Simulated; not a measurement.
# Sc3OsC4: reading a single point

```xyz
16
Lattice="4.4800 0.0000 0.0000 -0.0565 6.5302 0.0000 0.0000 0.0000 14.7931" Properties=species:S:1:pos:R:3 pbc="T T T"
Sc    4.2495    1.3146    5.2150
Sc    4.2357    4.4886    5.1941
Sc    4.1242    6.2283    1.4968
Sc    2.0340    1.4623    2.9521
Sc    4.1649    3.0027    1.5711
Sc    1.7951    4.6107    2.9026
Os    1.9187    6.1217    5.1392
Os    2.0155    3.0422    5.0885
C     1.2573    4.6811    0.6678
C     3.5177    2.9034    3.5891
C     0.4269    2.9559    3.6738
C     2.6831    4.6512    0.7541
C     3.4071    6.1872    3.7143
C     1.1805    1.4293    0.7640
C     2.7234    1.4569    0.7842
C     0.4174    6.1918    3.7036
```

The numbers come from plane-wave PAW DFT: r2SCAN, no spin polarisation, 500 eV, 4×3×1 Γ-centred k points, gaussian occupations (width 0.072 eV). Nothing was relaxed.

(1) Where is the largest force?

(2) Metal or insulator?

Origin: a slab in vacuum, so it need not be a known compound. Caveats: the exchange-correlation potential is rough where the density is thin; many states at the Fermi level without spin polarisation, so a magnetic state may lie lower; the k mesh is coarse if the cell is a metal; atoms or cell far from equilibrium; stress is the mean over slab and vacuum.

Answers

(1) The largest is on C14: 7.91 eV/Å, components (7.86, -0.10, 0.86). It makes 6° with the line to a nearest neighbour, C15 at 1.54 Å, pointing towards it.

(2) It is a metal, with about 9.8 states/eV a cell as the mean within 0.25 eV of the Fermi level, mostly Sc d (43 %), C p (23 %) and Os d (21 %).

Run time: the run behind this (16 atoms in its input) took 2 min of wall time on 2 threads (processor not recorded). The program was a development build.
